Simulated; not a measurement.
All numbers below come from an electronic-structure code, DFT PBE, scalar-relativistic, plane waves, PAW. All cells share a 420 eV cutoff and Γ-centred k meshes spaced at most about 0.3 Å⁻¹ (about 0.25 or finer for metals, 2π included). No spin polarisation.

These are static total energies at zero pressure.

Compare these two cells of Si₃SnSe₄, each relaxed at this level.

A.

```
Si Sn Se
1.0
     5.54605    0.00000    0.00000
     0.00000    5.54605    0.00000
     0.00000    0.00000    5.54605
Si Sn Se
3 1 4
Direct
  0.00000 0.50000 0.50000
  0.50000 0.00000 0.50000
  0.50000 0.50000 0.00000
  0.50000 0.50000 0.50000
  0.50000 0.00000 0.00000
  0.00000 0.50000 0.00000
  0.00000 0.00000 0.50000
  0.00000 0.00000 0.00000
```

B.

```
Si Sn Se
1.0
     5.64746    0.00000    0.00000
     0.00000    5.64746    0.00000
     0.00000    0.00000    5.64746
Si Sn Se
3 1 4
Direct
  0.50000 0.00000 0.00000
  0.00000 0.50000 0.00000
  0.00000 0.00000 0.50000
  0.50000 0.50000 0.50000
  0.00000 0.50000 0.50000
  0.50000 0.00000 0.50000
  0.50000 0.50000 0.00000
  0.00000 0.00000 0.00000
```

Question: Which placement of the atoms is lower in energy, and by how much?

Answer: B is lower, by 144 meV/atom. The two share one framework of sites and differ in which element sits where. A has space group Pm-3m (No. 221), 21.3 Å³/atom and no gap on its mesh; B has Si and Sn ordered on rock salt sites, space group Pm-3m (No. 221), 22.5 Å³/atom and a gap of 0.32 eV. Counting Se or Si atoms around Sn (for each partner element, those within 1.25 times its shortest distance or 1.15 times the sum of covalent radii, where it is the nearest in units of that sum or under 1.3), A and B both have Sn 6. The lower one is the more open, so pressure narrows the difference. In A, Si is surrounded by 2 Sn at 2.77 Å and 4 Se at 2.77 Å; around Sn lie 6 Si at 2.77 Å; Se on a site of symmetry 4/mmm is surrounded by 2 Se at 2.77 Å and 4 Si at 2.77 Å; 1 more site not described. In B, around Si lie 6 Se at 2.82 Å; Sn has 6 Se at 2.82 Å; Se on a site of symmetry 4/mmm is surrounded by 2 Sn at 2.82 Å and 4 Si at 2.82 Å; 1 more site not described. Both come from invented guesses.

Kohn–Sham gaps at this level usually fall short of measured ones. Cells relaxed within their symmetry can be saddle points.
